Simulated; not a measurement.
## TaTe: convergence with smearing width

Input of the first run (smearing width 0.3 eV); the others differ in this setting and in those tied to it:

Contents of input.yaml:

```yaml
crystal:
  lattice:
    - [3.61694559, 0.0, 0.0]
    - [0.0, 3.61694559, 0.0]
    - [0.0, 0.0, 3.61694559]
  atoms:
    - { symbol: Ta, position: [-0.005598, 0.003217, -0.0009] }
    - { symbol: Te, position: [0.508129, 0.507752, 0.499835] }
hamiltonian:
  xc: pbesol
  pseudopotentials: { kind: paw }
  hubbard: { sites: [{ species: Ta, l: d, u_eff: 8.0 }] }
kpoints:
  mp_grid: { grid: [5, 5, 5] }
scf:
  occupations: { method: methfessel_paxton, width: 0.3 }
output:
  forces: true
  stress: true
  eigenvalues: true
```

Potentials or basis: built-in PAW.

The run is started by

```bash
$ dft run input.yaml --threads 2 --pin off --max-ram 5632MiB --backend cpu --events-out ev --progress --plain --runs-dir out
```

The cell isn't the ideal one: atoms moved at random, drawn with an rms of 0.05 Å.

The cell was built by a generator and needn't be a form met in nature.

Hardware: 2 threads of Arm Neoverse V1, with other jobs on the host.

Problem. The values tried are 0.3 eV, 0.2 eV, 0.15 eV, 0.1 eV, 0.05 eV, 0.025 eV, 0.01 eV, 0.005 eV, loosest first. From which on does the pressure stay within 0.1 GPa of the tightest run that finished?

Solution. From 0.05 eV on.

| smearing width | energy less the tightest run, at zero smearing (meV/atom) | pressure (GPa) | largest force (eV/Å) | SCF cycles | CPU time (s) | peak memory (GiB) |
| --- | --- | --- | --- | --- | --- | --- |
| 0.3 eV | 78.48 | -2.35 | 0.202 | 14 | 14 | 0.4 |
| 0.2 eV | 81.13 | -2.31 | 0.208 | 17 | 15 | 0.4 |
| 0.15 eV | 81.64 | -2.23 | 0.212 | 17 | 15 | 0.4 |
| 0.1 eV | 82.19 | -2.15 | 0.216 | 23 | 19 | 0.4 |
| 0.05 eV | -0.10 | -1.13 | 0.188 | 44 | 28 | 0.4 |
| 0.025 eV | -0.11 | -1.15 | 0.175 | 29 | 24 | 0.4 |
| 0.01 eV | -0.03 | -1.15 | 0.174 | 19 | 17 | 0.4 |
| 0.005 eV | 0.00 | -1.15 | 0.173 | 19 | 18 | 0.39 |

Against the tightest run, the energy stays within 1 meV/atom from 0.05 eV on; the largest force stays within 0.005 eV/Å from 0.025 eV on. Narrower smearing needs a denser k mesh, so at a fixed mesh the narrowest width isn't the most accurate. The tightest run that finished is the yardstick and may itself not be fully converged.

Caveat, for the tightest run too: U without spin polarisation on a metal has little footing; the PAW data sets come from PBE, with cores solved anew for the run's functional, which leaves a small shift of forces and pressure; the U is typed as a test and isn't derived for this compound. The run has no spin-orbit coupling, so splittings on Ta, Te are missing.
